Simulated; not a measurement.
Method: DFT PBE, scalar-relativistic, plane waves, PAW. All cells share a 420 eV cutoff and Γ-centred k meshes spaced about 0.3 Å⁻¹ or finer (0.25 for metals, 2π included). No spin polarisation.

Relaxed structures of Si2SnB3, with energies over the first row. Coordination counts B atoms around Si and Sn (those within 1.25 times the shortest such distance or 1.15 times the sum of covalent radii; a plus sign parts nearer from farther groups; the shortest distance is added where it is long for a bond; a slash parts the counts of unlike sites).

| # | form | sites | V (Å³/atom) | coordination | ΔE (meV/atom) |
| --- | --- | --- | --- | --- | --- |
| 1 | Cmmm | Si 4f; Sn 2b; B 4j, 2a | 13.7 | Si 2, Sn 16 from 3.4 Å | 0 |
| 2 | P3m1 | Si 1c, 1c; Sn 1b; B 1a, 1a, 1b | 13.6 | Si 3/3+3, Sn 4 from 3.7 Å | 55 |
| 3 | P3m1 | Si 1b, 1c; Sn 1a; B 1a, 1c, 1b | 14.7 | Si 4, Sn 4 | 76 |
| 4 | Pmm2 | Si 1c, 1a; Sn 1d; B 1b, 1b, 1d | 13.1 | Si 4/6, Sn 1 from 2.7 Å | 87 |
| 5 | Cmmm | Si 4k; Sn 2c; B 4e, 2b | 13.8 | Si 6 from 2.4 Å, Sn 10+8 from 4.1 Å | 106 |

A further structure, relaxed alike:

```
CELL_PARAMETERS angstrom
-1.72111 4.47129 2.77117
1.72111 -4.47129 2.77117
1.72111 4.47129 -2.77117
ATOMIC_POSITIONS crystal
Si 0.34960 0.02295 0.32665
Si 0.69630 0.02295 0.67335
Sn 0.00111 0.00111 0.00000
B 0.52005 0.71305 0.80699
B 0.90606 0.71305 0.19301
B 0.27688 0.77688 0.50000
```

Task: Place it among the others.

Result: It falls between rows 1 and 2, 18 meV/atom above row 1, with space group Imm2 (No. 44) and 14.2 Å³/atom. The shortest distance is 2.03 Å (Si–B) in this cell and 1.70 Å (B–B) in row 1. Row 1 holds B–B chains (shortest 1.70 Å); in this cell the shortest B–B distance is 2.77 Å. Around Si lie 4 B at 2.03–2.09 Å; Sn has 4 B at 2.30–2.35 Å; B on a site of symmetry m has 3 Si at 2.03–2.09 Å and 1 Sn at 2.35 Å; B on a site of symmetry mm2 has 2 Si at 2.06 Å and 2 Sn at 2.30 Å.

Even the lowest cell shown lies +0.45 eV/atom against the elements' standard structures at this level. For metals, differences of a few meV/atom aren't resolved. With atoms moved at random, row 1 (by 28 meV/atom) fell into a lower structure. Row 2, row 3, row 4, row 5 and the further cell had no clear such test and can be saddle points. Some structure types and database cells were kept out of the candidates from the start, so a known form may be missing.

Wall times, where recorded: PBE cell relaxation (6 runs, 6 atoms), 87 s to 21 min each on one thread; PBE phonon run, 7.7 min on 3 threads. They ran on Intel Xeon at 2.5 GHz (Skylake/Cascade Lake). Launch command of the longest: `dft run input.yaml --threads 1 --pin off --max-ram 2560MiB --backend cpu --events-out ev --progress --plain --runs-dir out`. The times give a sense of scale, and aren't a controlled comparison. The hosts were shared, and the program was a development build.
